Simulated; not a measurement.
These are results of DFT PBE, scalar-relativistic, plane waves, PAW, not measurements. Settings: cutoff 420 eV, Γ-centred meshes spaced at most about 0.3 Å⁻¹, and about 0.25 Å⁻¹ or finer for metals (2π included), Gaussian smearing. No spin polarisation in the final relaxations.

All energies are static (0 K, no zero-point motion). All come from trial cells, and lower structures may exist.

Problem. Order these relaxed structures of Sn by energy, lowest first, with the energy over the lowest of them.
A.

Space group Im-3m (No. 229). a = 9.171 Å, b = 9.171 Å, c = 9.171 Å, α = 90.00°, β = 90.00°, γ = 90.00°
```json
{"atom": "Sn", "site": "16f", "symmetry": ".3m", "x": "0.1594", "y": "0.1594", "z": "0.1594"}
```

B.

Space group P4_2/mmc (No. 131). a = 4.253 Å, b = 4.253 Å, c = 8.129 Å, α = 90.00°, β = 90.00°, γ = 90.00°
| atom | site | symmetry | x | y | z |
| --- | --- | --- | --- | --- | --- |
| Sn | 2c | mmm. | 0.0000 | 0.5000 | 0.0000 |
| Sn | 2e | -4m2 | 0.0000 | 0.0000 | 0.2500 |

Solution. A (0 meV/atom), B (128 meV/atom). Forms: A Im-3m; B P4_2/mmc. Counting all near atoms (those within 1.25 times the shortest distance at each site): A has Sn 4; B has Sn 4.

With atoms moved at random, Im-3m came back. Other cells relaxed within their symmetry can be saddle points. The part of the Crystallography Open Database at hand lists Sn in space groups No. 15, 139, 141, 225, 227; no cell shown has one of them. Some structure types and database cells were kept out of the candidates from the start, so a known form may be missing.

Of two of the runs behind this (PBE cell relaxation; inputs of 4 to 8 atoms), the shorter took 1.7 min of wall time and the longer 2.2 min, on one thread of Arm Neoverse V1. Launch command: `dft run input.yaml --threads 1 --pin off --max-ram 2560MiB --backend cpu --events-out ev --progress --plain --runs-dir out`. The hosts were shared, and the program was a development build.
